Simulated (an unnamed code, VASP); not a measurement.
## S: VASP beside the unnamed code

```
CELL_PARAMETERS angstrom
0.00000 1.77176 1.77176
1.77176 0.00000 1.77176
1.77176 1.77176 0.00000
ATOMIC_POSITIONS crystal
S 0.00000 0.00000 0.00000
```

Alike in both runs: task relaxation of cell and atoms; functional PBE; k mesh 16 × 16 × 16; occupations fermi-dirac, width 0.03 eV; no spin polarisation.

|  | VASP | unnamed code |
| --- | --- | --- |
| version | VASP 6.6.1 | unnamed code |
| potentials or method | VASP PAW PBE potentials, release 64 (S) | PAW with the unnamed code's default frozen-core files, scalar-relativistic |
| plane-wave cutoff (eV) | 600 | 420 |
| valence electrons in the cell | 6 | 6 |

```tsv
	VASP	unnamed code	unnamed code less VASP
relaxed volume (Å³/atom)	15.83	15.86	+0.030
relaxed cell length with the largest relative difference (Å)	2.818	2.820	+0.0018
energy change over the relaxation (meV/atom)	-632	-642	-9.5
```

Caveats: the volume moved by over 15 % (VASP).

Cost of the runs:

- unnamed code: 5 s of wall time on 1 thread (processor not recorded), started by `dft run input.yaml --threads 1 --pin off --max-ram 2048MiB --backend cpu --events-out ev --progress --plain --runs-dir out`.

Each run was timed once on a shared host, so it is rough. The unnamed code's time covers its whole relaxation, of 8 steps. The unnamed code was a development build. These times show the scale of the cost.
